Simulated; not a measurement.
**Two states of Ba2FeMoO6**

```xyz
10
Lattice="5.7004 0.0000 0.0000 2.7986 -5.0079 0.0000 0.0000 0.0000 20.6210" Properties=species:S:1:pos:R:3 pbc="T T T"
Ba    3.9612   -2.2999   10.9855
Ba    6.9354   -3.8813    8.5000
Fe    6.8219   -3.9271   12.1210
Mo    0.9707   -0.9062    9.7529
O     6.8723   -2.3818   10.7715
O     2.3515   -1.6406    8.6511
O     3.9825   -4.1615    8.7944
O     5.5266   -0.0123   10.8901
O     2.3944   -0.0285   10.7778
O     5.4384   -1.3036    8.5234
```

Method: PBE, dipole correction along c with an applied field of 0.101 V/Å; PAW, plane waves to 420 eV, 4×4×1 (shifted by 0.5, 0, 0 steps) mesh, fermi-dirac occupations (width 0.1 eV), atoms fixed.

State A: no moments (no spin polarisation). State B: Fe3 up (collinear spin).

Q: Which state is lower, and how do they differ?

A: State B is lower by 209.5 meV an atom at zero smearing; in free energy at this smearing B lies -194.9 meV an atom from A.

```tsv
state	free energy (meV/atom)	largest moment in a small sphere (μB)	net moment (μB/cell)	gap on mesh (eV)	pressure (GPa)	largest force (eV/Å)
A	194.9	0.00	0.00	0.07 (under the smearing)	0.4	7.40
B	0.0	3.08	4.58	metal	0.7	7.47
```

Origin: a slab in vacuum, so it need not be a known compound. Caveats: the exchange-correlation potential is rough where the density is thin; semilocal functionals often miss the gap of such magnets; the k mesh is coarse if the cell is a metal; atoms or cell far from equilibrium; stress is the mean over slab and vacuum; correlation that this level lacks may open a gap in such a compound.

Time and hardware: of two timed runs behind this (inputs of 10 atoms), the shorter took 40 s of wall time and the longer 1.7 min, on 4 threads (processor not recorded). The program was a development build.
